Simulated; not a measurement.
Kick test of a cell of Rb₂PdC₂

The structure comes from a generated guess, relaxed at this level; another structure or a mixture of phases may lie lower.

Theory: DFT PBE, scalar-relativistic, plane waves, PAW. Plane waves to 420 eV, a k mesh through Γ of 6×6×6 on the computed 5-atom cell and Gaussian smearing (0.02 eV); no spin polarisation.

The cell below (5 atoms, space group P-3m1 (No. 164)) is relaxed within its symmetry.

```cif
data_structure
_symmetry_space_group_name_H-M 'P 1'
_symmetry_Int_Tables_number 1
_cell_length_a 5.4639
_cell_length_b 5.4639
_cell_length_c 5.2897
_cell_angle_alpha 90.000
_cell_angle_beta 90.000
_cell_angle_gamma 120.000
_cell_volume 136.76
loop_
_atom_site_label
_atom_site_type_symbol
_atom_site_fract_x
_atom_site_fract_y
_atom_site_fract_z
_atom_site_occupancy
Rb1 Rb 0.33333 0.66667 0.72089 1
Rb2 Rb 0.66667 0.33333 0.27911 1
Pd1 Pd 0.00000 0.00000 0.00000 1
C1 C 0.00000 0.00000 0.62016 1
C2 C 0.00000 0.00000 0.37984 1
```

For the test a repeat of it with 10 atoms (edges 5.29, 5.46, 9.46 Å) was strained at random (σ = 1.5 % a component), the atoms were moved at random (σ = 0.10 Å), and all was relaxed again on a coarse 4×4×2 mesh (in the run’s order of axes) with 0.10 eV smearing, with no symmetry imposed.

Q: Does it come back?

A: It returns, within 1 meV/atom of the unmoved cell on that mesh and with the same symmetry when read at 0.1 Å (P-1 at 0.01 Å, so small strains and shifts remain). So it is stable against the distortions that fit this cell and that this random move excites. Modes that don't fit the cell aren't tested.

Wall times, where recorded: PBE single point (10 atoms), 4.5 s; PBE cell relaxation (2 runs, 5 to 10 atoms), 9 to 54 s each. They ran on one thread of AMD EPYC 9R45 (Zen 5). Launch command: `dft run input.yaml --threads 1 --pin off --max-ram 2560MiB --backend cpu --events-out ev --progress --plain --runs-dir out`. The times give a sense of scale, and aren't a controlled comparison. The hosts were shared, and the program was a development build.
